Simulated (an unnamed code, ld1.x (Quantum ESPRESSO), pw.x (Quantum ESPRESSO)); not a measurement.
vanadium: does the PAW potential hold in the solid?

```
Element                 : vanadium (V)
Generator               : ld1.x (Quantum ESPRESSO) 7.5
Type                    : PAW
Functional              : PBEsol
Relativity              : scalar-relativistic
Frozen core             : [Ne]
Valence charge          : 13
Reference configuration : 3s2 3p6 3d3 4s2 4p0
Partial waves           : 3s (bound): rcut 1.25, rcutus 1.35 bohr; 4s (bound): rcut 1.25, rcutus 1.35 bohr; 3p (bound): rcut 1.60, rcutus 2.05 bohr; 4p (bound, empty): rcut 1.60, rcutus 2.05 bohr; 3d (bound): rcut 1.60, rcutus 2.05 bohr; 3d channel at 2.9 Ry: rcut 1.60, rcutus 2.05 bohr
Local potential         : all-electron potential smoothed inside 1.55 bohr (lloc = -2)
Core correction         : Bessel-smoothed model core inside 1.00 bohr
Augmentation charge     : BESSEL, radius 1.05 bohr
```

Crystal test: sc V in pw.x 7.5, no spin, 14³ k-points, Fermi–Dirac smearing 0.01 Ry, cutoffs 60/480 Ry. The reference is all-electron LAPW (unnamed code) with the same functional, mesh and smearing; V0 and B0 come from Birch–Murnaghan fits to the pressures at five volumes. Errors are pseudo minus all-electron; Δ is the rms difference of the E(V) curves that follow from these fits, minima aligned, over ±6 % about the mean V0. Mesh and smearing are coarse, so the numbers serve the comparison and aren't converged zero-temperature values; the lattice is a test structure that the element need not adopt.

```
V (Å³/atom)  P all-electron (GPa)  P pseudo (GPa)
     13.257                  9.84           14.10
     13.606                  5.31            9.20
     13.955                  1.29            4.83
     14.304                 -2.29            1.01
     14.653                 -5.47           -2.38
```

All-electron: a0 = 2.414 Å (V0 = 14.08 Å³/atom), B0 = 146.8 GPa.

Pseudopotential: mean pressure error (GPa): +3.61; a0 (Å): 2.433; a0 error (%): +0.77; B0 error (%): -2.1; Δ (meV/atom): 10.5. This is a poor potential for the solid. Atomic configuration tests: 1 of 7 tests not solved or not reliable.

At the middle volume, how do free energy and pressure move when the wave cutoff is lowered (ecutrho held at 480 Ry)?

| cutoff (Ry) | shift of F (meV/atom) | shift of P (GPa) |
| --- | --- | --- |
| 27 | +549.4 | -26.44 |
| 36 | +53.3 | -0.94 |
| 48 | +11.8 | -0.23 |

The run at the middle volume (120 k-points, 15 iterations) took about 22 s on one core of a shared host (Neoverse-V2, 96 threads, 742 GiB, load 23).
